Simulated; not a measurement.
**Calculated electric field gradients for ZrO2 at a changed volume**

The cell is a measured structure from the Crystallography Open Database (COD), relaxed with PBE at fixed cell and then changed (volume scaled by 0.94, ions relaxed).

```xyz
6
Lattice="3.5227 0.0000 0.0000 0.0000 3.5227 0.0000 0.0000 0.0000 5.0713" Properties=species:S:1:pos:R:3 pbc="T T T"
Zr    0.0000    0.0000    0.0000
Zr    1.7613    1.7613    2.5357
O     0.0000    1.7613    1.0868
O     0.0000    1.7613    3.6224
O     1.7613    0.0000    1.4489
O     1.7613    0.0000    3.9846
```

Sites (sets of like atoms) are named by element and the number of their first atom in this list.

The numbers come from a DFT calculation (PBE, plane waves and PAW, scalar-relativistic, 420 eV cutoff, Γ-centred 8×8×6 k-points, Fermi–Dirac smearing 0.02 eV).

C_Q = eQV_zz/h, which is 24.18 MHz for Q = 1 b and V_zz = 10²¹ V/m²; η = (V_xx − V_yy)/V_zz. Directions are in the Cartesian axes of the cell vectors above, for the atom listed; none is given where the gradient is under 0.02 or η is above 0.95.

| site | first atom | first shell | V_zz (10²¹ V/m²) | η | direction of V_zz (x, y, z) |
| --- | --- | --- | --- | --- | --- |
| Zr | 1 | 8 O at 2.07–2.28 Å | 2.63 | 0.00 | 0.00 0.00 1.00 |
| O | 3 | 4 Zr at 2.07–2.28 Å | 0.86 | 0.96 | – |

An axis of threefold or higher order runs through Zr, so V_zz lies along it and η is zero.

Without spin–orbit coupling (the program notes it for Zr) the gradients can shift by some per cent, and by up to a factor of two, as the program warns. At this changed cell the PBE pressure is 20 GPa. Where η is near 1 the sign of V_zz means little.

The run behind this (6 atoms in its input) took 13 s on one thread of Intel Xeon 6975P-C (Granite Rapids), with a peak memory of 0.5 GiB. Launch command: `dft run input.yaml --threads 1 --pin off --max-ram 3072MiB --backend cpu --events-out ev --progress --plain --runs-dir out`. The host was shared, and the program was a development build.
